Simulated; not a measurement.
# BaTe: a single-point run

Wanted: a converged single-point run for BaTe, and a check of what comes out. The structure is shown as the input types it.

Computed with an electronic-structure code (density functional or hybrid calculation with the settings of its input, plane waves (as first typed), unless a step's input says otherwise).

7 further runs of the same task are left out: 7 that didn't finish.

## Step 1: The system as given

Symmetry: Fm-3m, No. 225, cubic system. Conventional cell: a = 7.065 Å, b = 7.065 Å, c = 7.065 Å, α = 90.00°, β = 90.00°, γ = 90.00°. Around Ba (site symmetry m-3m) lie 6 Te at 3.53 Å. Te (site symmetry m-3m) has 6 Ba at 3.53 Å as nearest neighbours.

Structure file:

```cif
data_structure
_symmetry_space_group_name_H-M 'Fm-3m'
_symmetry_Int_Tables_number 225
_cell_length_a 7.0648
_cell_length_b 7.0648
_cell_length_c 7.0648
_cell_angle_alpha 90.000
_cell_angle_beta 90.000
_cell_angle_gamma 90.000
_cell_volume 352.61
loop_
_atom_site_label
_atom_site_type_symbol
_atom_site_symmetry_multiplicity
_atom_site_Wyckoff_symbol
_atom_site_fract_x
_atom_site_fract_y
_atom_site_fract_z
_atom_site_occupancy
Ba1 Ba 4 a 0.00000 0.00000 0.00000 1
Te1 Te 4 b 0.50000 0.00000 0.00000 1
```

## Step 2: The run

input.yaml

```yaml
crystal:
  lattice:
    - [0.0, 3.5323868436, 3.5323868436]
    - [3.5323868436, 0.0, 3.5323868436]
    - [3.5323868436, 3.5323868436, 0.0]
  atoms:
    - { symbol: Ba, position: [0.0, 0.0, 0.0] }
    - { symbol: Te, position: [0.5, 0.5, 0.5] }
kpoints:
  mp_grid: { grid: [2, 4, 6] }
hamiltonian:
  xc: hse06
scf:
  occupations: { method: fixed }
  n_extra_bands: 4
output:
  forces: true
  stress: true
  eigenvalues: true
```

Command:

```bash
dft run input.yaml --threads 4 --pin off --max-ram 3686MiB --backend cpu --events-out ev --progress --plain --runs-dir out
```

**Question.** How will this run end, and is anything wrong with its input?

The program finished normally, with warnings (stress exchange threshold loose, stress scf threshold loose, symmetry narrowed by mesh). Its log warns: «crystal.symmetry: narrowed to the stabiliser of the k-point mesh — unitary ops 48 → 4; excluded 44 operations that carry a point of the 2×4×6 mesh (shift [0, 0 ...»

In the input, kpoints.mp_grid.grid is [2, 4, 6]. The mesh has lower symmetry than the crystal, so equivalent directions are sampled differently.

The test: set kpoints.mp_grid.grid to [4, 4, 4].

Cost: of two timed runs behind this (inputs of 2 atoms), the shorter took 11 s of wall time and the longer 16 s, on 4 threads (processor not recorded). Of these: HSE06 single point, 11 s. The program was a development build.
